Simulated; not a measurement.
Level of theory: DFT PBE, scalar-relativistic, plane waves, PAW. All cells share a 420 eV cutoff and Γ-centred k meshes spaced at most about 0.3 Å⁻¹ (about 0.25 or finer for metals, 2π included). No spin polarisation in the final relaxations.

These are static total energies at zero pressure.

Two relaxed structures of TePtS₃:

A.

```cif
data_structure
_symmetry_space_group_name_H-M 'P4/mmm'
_symmetry_Int_Tables_number 123
_cell_length_a 5.2660
_cell_length_b 5.2660
_cell_length_c 4.4715
_cell_angle_alpha 90.000
_cell_angle_beta 90.000
_cell_angle_gamma 90.000
_cell_volume 124.00
loop_
_atom_site_label
_atom_site_type_symbol
_atom_site_symmetry_multiplicity
_atom_site_Wyckoff_symbol
_atom_site_fract_x
_atom_site_fract_y
_atom_site_fract_z
_atom_site_occupancy
Te1 Te 1 c 0.50000 0.50000 0.00000 1
Pt1 Pt 1 a 0.00000 0.00000 0.00000 1
S1 S 2 f 0.00000 0.50000 0.00000 1
S2 S 1 b 0.00000 0.00000 0.50000 1
```

B.

```cif
data_structure
_symmetry_space_group_name_H-M 'Cmmm'
_symmetry_Int_Tables_number 65
_cell_length_a 4.4264
_cell_length_b 10.3422
_cell_length_c 5.7111
_cell_angle_alpha 90.000
_cell_angle_beta 90.000
_cell_angle_gamma 90.000
_cell_volume 261.45
loop_
_atom_site_label
_atom_site_type_symbol
_atom_site_symmetry_multiplicity
_atom_site_Wyckoff_symbol
_atom_site_fract_x
_atom_site_fract_y
_atom_site_fract_z
_atom_site_occupancy
Te1 Te 2 b 0.50000 0.00000 0.00000 1
Pt1 Pt 2 d 0.00000 0.00000 0.50000 1
S1 S 4 e 0.75000 0.25000 0.00000 1
S2 S 2 c 0.50000 0.00000 0.50000 1
```

Question: Which would you expect to be lower, and how large is the difference?

Answer: A is lower, by 176 meV/atom. A has space group P4/mmm (No. 123), 24.8 Å³/atom and no gap on its mesh; B has space group Cmmm (No. 65), 26.1 Å³/atom and no gap. Counting S or Te atoms around Pt (for each partner element, those within 1.25 times its shortest distance or 1.15 times the sum of covalent radii, where it is the nearest in units of that sum or under 1.3; a plus sign parts groups by distance over the sum of covalent radii), A has Pt 2+4 and B has Pt 2. B holds S–S chains (shortest 2.21 Å); in A the shortest S–S distance is 3.45 Å. The denser one is the lower, and pressure would at first widen the difference. Even the lower one lies +0.33 eV/atom against the reference forms of the elements (uncorrected), so neither is stable at this level. In A, Te is surrounded by 4 S at 2.63 Å; around Pt lie 2 S at 2.24 Å and 4 S at 2.63 Å; S on a site of symmetry mmm has 2 Pt at 2.63 Å and 2 Te at 2.63 Å; 1 more site not described. In B, Te has 6 S at 2.81–2.86 Å; around Pt lie 2 S at 2.21 Å; around S on a site of symmetry 2/m lie 2 S at 2.21 Å and 2 Te at 2.81 Å; 1 more site not described. Both come from invented guesses. A third cell relaxed alike, in P4mm, lies 102 meV/atom below the lower of the two.

Spin–orbit coupling, which can matter for Pt and Te, is left out. Cells relaxed within their symmetry can be saddle points.

Timing: 3 of the runs behind this (PBE cell relaxation; inputs of 5 atoms) took 94 s to 5.7 min of wall time each, on one thread of Arm Neoverse V2. Launch command: `dft run input.yaml --threads 1 --pin off --max-ram 2560MiB --backend cpu --events-out ev --progress --plain --runs-dir out`. The hosts were shared with other jobs. The program was a development build.
